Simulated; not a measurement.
The base level is the program, DFT PBE, scalar-relativistic, plane waves, PAW. Cutoff 420 eV, Γ-centred meshes of about 0.25 Å⁻¹ or finer for metals and 0.3 Å⁻¹ for insulators (2π included), Gaussian smearing. No spin polarisation.

Structures of AlRu4, relaxed with PBE:

A.

Space group P2_1/m (No. 11). a = 4.734 Å, b = 4.332 Å, c = 7.170 Å, α = 90.00°, β = 109.04°, γ = 90.00°
```json
{"atom": "Al", "site": "2e", "symmetry": "m", "x": "0.2592", "y": "0.7500", "z": "0.1986"}
{"atom": "Ru", "site": "2e", "symmetry": "m", "x": "0.1347", "y": "0.2500", "z": "0.6001"}
{"atom": "Ru", "site": "2e", "symmetry": "m", "x": "0.5320", "y": "0.2500", "z": "0.3996"}
{"atom": "Ru", "site": "2e", "symmetry": "m", "x": "0.0571", "y": "0.7500", "z": "0.7930"}
{"atom": "Ru", "site": "2e", "symmetry": "m", "x": "0.3478", "y": "0.2500", "z": "0.0085"}
```

B.

Space group I4/m (No. 87). a = 6.054 Å, b = 6.054 Å, c = 3.801 Å, α = 90.00°, β = 90.00°, γ = 90.00°
```json
{"atom": "Al", "site": "2a", "symmetry": "4/m..", "x": "0.0000", "y": "0.0000", "z": "0.0000"}
{"atom": "Ru", "site": "8h", "symmetry": "m..", "x": "0.1947", "y": "0.3998", "z": "0.0000"}
```

C.

Space group P-3m1 (No. 164). a = 2.750 Å, b = 2.750 Å, c = 10.592 Å, α = 90.00°, β = 90.00°, γ = 120.00°
```json
{"atom": "Al", "site": "1a", "symmetry": "-3m.", "x": "0.0000", "y": "0.0000", "z": "0.0000"}
{"atom": "Ru", "site": "2d", "symmetry": "3m.", "x": "0.3333", "y": "0.6667", "z": "0.2000"}
{"atom": "Ru", "site": "2d", "symmetry": "3m.", "x": "0.6667", "y": "0.3333", "z": "0.4019"}
```

With PBE the energies per atom relative to A are: B +19 meV, C −28 meV.

Problem. What do the differences become with r2SCAN (500 eV) at these PBE geometries?

Solution. The order stays C < A < B.

| cell | group | coarse PBE screen (meV/atom, to 10) | PBE, fine mesh (meV/atom) | r2SCAN at the PBE cell (meV/atom) | r2SCAN pressure (GPa) | gap PBE (eV) | gap r2SCAN (eV) |
| --- | --- | --- | --- | --- | --- | --- | --- |
| A | P2_1/m | 0 | 0 | 0 | -5.4 | 0.00 | 0.00 |
| B | I4/m | 20 | 19 | 23 | -5.4 | 0.00 | 0.00 |
| C | P-3m1 | -30 | -28 | -33 | -5.6 | 0.00 | 0.00 |

Energies count from A, gaps are read on the mesh, and pressure is positive in compression.

For metals, differences of a few meV/atom aren't resolved. Trial moments fell under 0.15 μB along the way in P2_1/m, I4/m and P-3m1; another start might hold them. With atoms moved at random, C came back. A and B had no clear such test and can be saddle points.

Wall time of the runs, where recorded: PBE single point (3 runs, 5 to 10 atoms), 7.2 s to 1.8 min each on one thread; r2SCAN single point (3 runs, 5 to 10 atoms), 24 s to 3.5 min each on one thread; PBE cell relaxation (3 runs, 5 to 10 atoms), 41 s to 6.6 min each on one thread; PBE phonon run, 7.8 min on 3 threads. They ran on Arm Neoverse V2. Launch command of the longest: `dft run input.yaml --threads 3 --pin off --max-ram 7680MiB --backend cpu --events-out ev --progress --plain --runs-dir out`. This isn't a like-for-like benchmark. The hosts were shared, and the program was a development build.
